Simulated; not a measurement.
Computed with DFT PBE, scalar-relativistic, plane waves, PAW. Settings: cutoff 420 eV, Γ-centred meshes spaced at most about 0.3 Å⁻¹, and about 0.25 Å⁻¹ or finer for metals (2π included), Gaussian smearing. Spin is collinear in cells that carry moments; the others ran without spin or lost their moments.

Each guess is relaxed in cell and atoms at zero pressure, on a coarse mesh first where it starts far from rest and then on a converged one. The steps can't lower the symmetry of the start, but it can rise. Energies are static (0 K, no zero-point motion).

Two unrelaxed guesses for Zn2Si2N:

A.

```
CELL_PARAMETERS angstrom
3.09998 -3.22176 0.00000
3.09998 3.22176 0.00000
0.00000 0.00000 3.37207
ATOMIC_POSITIONS crystal
Zn 0.25753 0.25753 0.00000
Zn 0.74247 0.74247 0.00000
Si 0.75408 0.24592 0.50000
Si 0.24592 0.75408 0.50000
N 0.50000 0.50000 0.00000
```

B.

```
CELL_PARAMETERS angstrom
3.63700 0.00000 0.00000
0.00000 3.63700 0.00000
0.00000 0.00000 5.74559
ATOMIC_POSITIONS crystal
Zn 0.00000 0.00000 0.26511
Zn 0.00000 0.00000 0.73489
Si 0.00000 0.50000 0.50000
Si 0.50000 0.00000 0.50000
N 0.00000 0.00000 0.00000
```

Task: Which guess leads to the lower structure, and by how much?

Result: A ends lower, by 0.42 eV/atom. A: Cmmm at 13.5 Å³/atom → Cmmm at 16.1 Å³/atom; B: P4/mmm at 15.2 Å³/atom → P4/mmm at 18.7 Å³/atom. Counting Si or Zn atoms around N (for each partner element, those within 1.25 times its shortest distance or 1.15 times the sum of covalent radii, where it is the nearest in units of that sum or under 1.3), the end of A has N 4 and the end of B has N 2. The end of B holds Si–Si nets (shortest 2.50 Å); in the end of A the shortest Si–Si distance is 2.58 Å, near bonding range too. End of A. Conventional cell: a = 5.945 Å, b = 10.520 Å, c = 2.575 Å. Zn is surrounded by 2 Zn at 2.58 Å and 4 Si at 2.71 Å; Si has 2 N at 1.87 Å, 3 Si at 2.58–2.72 Å and 4 Zn at 2.71 Å; around N lie 4 Si at 1.87 Å. End of B. Conventional cell: a = 3.540 Å, c = 7.448 Å. Zn is surrounded by 1 N at 1.80 Å and 4 Si at 2.61 Å; Si has 4 Si at 2.50 Å and 4 Zn at 2.61 Å; N has 2 Zn at 1.80 Å.

Ends held by symmetry can be saddle points. Neither end is the lowest form computed: that has space group P-6m2 (No. 187) and lies 137 meV/atom below the better end. Even the lowest of the cells shown lies +0.33 eV/atom against the elements. Weakly bound directions are ill-defined at this level, which has no dispersion term (Cmmm), and this can change margins and order among such cells. Another magnetic order may lie lower. Some types were kept out of the candidates beforehand, so the set may lack a known form.
